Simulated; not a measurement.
How long does this run take?

```yaml
crystal:
  lattice:
    - [3.5876033369, 0.0, 0.0]
    - [0.0, 11.5882406325, 0.0]
    - [0.0, 0.0, 4.3969279954]
  atoms:
    - { symbol: V, position: [0.0, 0.8514993814, 0.1132758753] }
    - { symbol: V, position: [0.0, 0.1485006186, 0.1132758753] }
    - { symbol: V, position: [0.5, 0.3514993814, 0.8867241247] }
    - { symbol: V, position: [0.5, 0.6485006186, 0.8867241247] }
    - { symbol: O, position: [0.0, 0.8549974229, 0.4758663628] }
    - { symbol: O, position: [0.0, 0.1450025771, 0.4758663628] }
    - { symbol: O, position: [0.5, 0.3549974229, 0.5241336372] }
    - { symbol: O, position: [0.5, 0.6450025771, 0.5241336372] }
    - { symbol: O, position: [0.0, 0.6809045575, 0.994680789] }
    - { symbol: O, position: [0.0, 0.3190954425, 0.994680789] }
    - { symbol: O, position: [0.5, 0.1809045575, 0.005319211] }
    - { symbol: O, position: [0.5, 0.8190954425, 0.005319211] }
    - { symbol: O, position: [0.0, 0.0, 1.0016859307] }
    - { symbol: O, position: [0.5, 0.5, -0.0016859307] }
kpoints:
  mp_grid: { grid: [7, 2, 6] }
scf:
  occupations: { method: fermi_dirac, width: 0.02 }
hamiltonian:
  xc: pbe
  pseudopotentials: { kind: paw }
output:
  forces: true
  stress: true
  populations: true
  efg:
    quadrupole_moments_barn: { V: -0.052, O: -0.02558 }
    contact_densities: true
relax:
  f_tol: 0.02
  max_steps: 60
```

```sh
dft run input.yaml --threads 4 --pin off --max-ram 8192MiB --backend cpu --events-out ev --progress --plain --runs-dir out
```

It runs on 4 threads of Intel Xeon Platinum 8259CL CPU @ 2.50GHz (Skylake/Cascade Lake) (x86_64; 16 cores open to the job, memory cap 8.0 GiB, no GPU), a shared host with a load of 0.4 a core.

**Question.** Estimate the wall time and the peak memory.

**Answer.** About 25 s of wall time (86 s of CPU time) and 0.86 GiB. The run holds 112 valence electrons in 70 bands, about 3555 plane waves a k-point and 32 irreducible k-points, and took 24 SCF iterations, over 4 ionic steps. Times on a shared host vary by tens of per cent.
